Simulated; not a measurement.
# HgClI: the cell at several levels of theory

One table from this session's results is given with a row withheld; the runs are named, their logs left out.

Code: an electronic-structure code. PAW datasets, plane waves, zero pressure. All values are calculated for a non-magnetic cell, which may be hypothetical.

### The system as given

The sheet's in-plane cell has a = 3.320 Å, b = 3.320 Å (γ = 120.0°), and its outermost atoms lie 3.24 Å apart along the normal. Near Hg stand 3 I at 2.51 Å and 3 Cl at 2.51 Å; near Cl stand 3 Hg at 2.51 Å; near I stand 3 Hg at 2.51 Å.

Coordinates:

```xyz
3
Lattice="3.3199 0.0000 0.0000 -1.6600 2.8751 0.0000 0.0000 0.0000 18.0000" Properties=species:S:1:pos:R:3 pbc="T T F"
Hg    0.0000    1.9168    9.0000
Cl    1.6600    0.9584   10.6208
I     1.6600    0.9584    7.3792
```
The sheet repeats along a and b alone.

The first run:

input.yaml reads:

```yaml
crystal:
  lattice:
    - [3.31992859, 0.0, 0.0]
    - [-1.659964295, 2.8751424977, 0.0]
    - [0.0, 0.0, 18.0]
  atoms:
    - { symbol: Hg, position: [0.3333333333, 0.6666666667, 0.5] }
    - { symbol: Cl, position: [0.6666666667, 0.3333333333, 0.5900418078] }
    - { symbol: I, position: [0.6666666667, 0.3333333333, 0.4099581922] }
  periodic: [true, true, false]
kpoints:
  mp_grid: { grid: [12, 12, 1] }
hamiltonian:
  xc: pbe
scf:
  occupations: { method: fermi_dirac, width: 0.02 }
relax:
  f_tol: 0.005
  cell: {}
output:
  write_density: true
  write_potential: true
  elf: true
  volumetric_format: npy
```

On the command line:

```
$ dft run input.yaml --threads 4 --pin off --max-ram 5529MiB --backend cpu --events-out ev --progress --plain --runs-dir out
```

Steps of the session up to this table: PBE: cell and atoms; Relaxation with r2SCAN; Relaxing with PBEsol; LDA: cell and atoms; Relaxing with HSE06.

One of the session's tables, all rows but one given; the rest of the session is left out.

| level | a (Å) | area (Å²/atom) |
| --- | --- | --- |
| PBE | 4.050 | 4.735 |
| r2SCAN | 4.001 | 4.621 |
| PBEsol | 3.949 | 4.502 |
| LDA | 3.891 | 4.370 |
| HSE06 | ? | ? |

Estimate the missing values for HSE06.

As computed: a (Å): 4.004; area (Å²/atom): 4.627. In the column «a (Å)» it lies between r2SCAN (4.001) and PBE (4.050).

What this shows: The first relaxation changed the area by +48.8 % from the start. The area runs from LDA (least) to PBE (most), a spread of 8.3 %, or 4.1 % in length if all axes shared it alike. The meshes differ: PBE 12×12×1, r2SCAN 6×6×1, PBEsol 6×6×1, LDA 6×6×1, HSE06 6×6×1.

Caveats from the session: Warnings in the runs' records: xc potential rough in thin density, slab cell height set.

Wall time of the runs with 3 atoms in the input: LDA relaxation, 11 s; PBEsol relaxation, 11 s; r2SCAN relaxation, 33 s; PBE relaxation, 63 s; HSE06 relaxation, 5.9 min. They ran on 4 threads of Arm Neoverse V2. The times give a sense of scale, and aren't a controlled comparison. The hosts were shared, and the program was a development build.
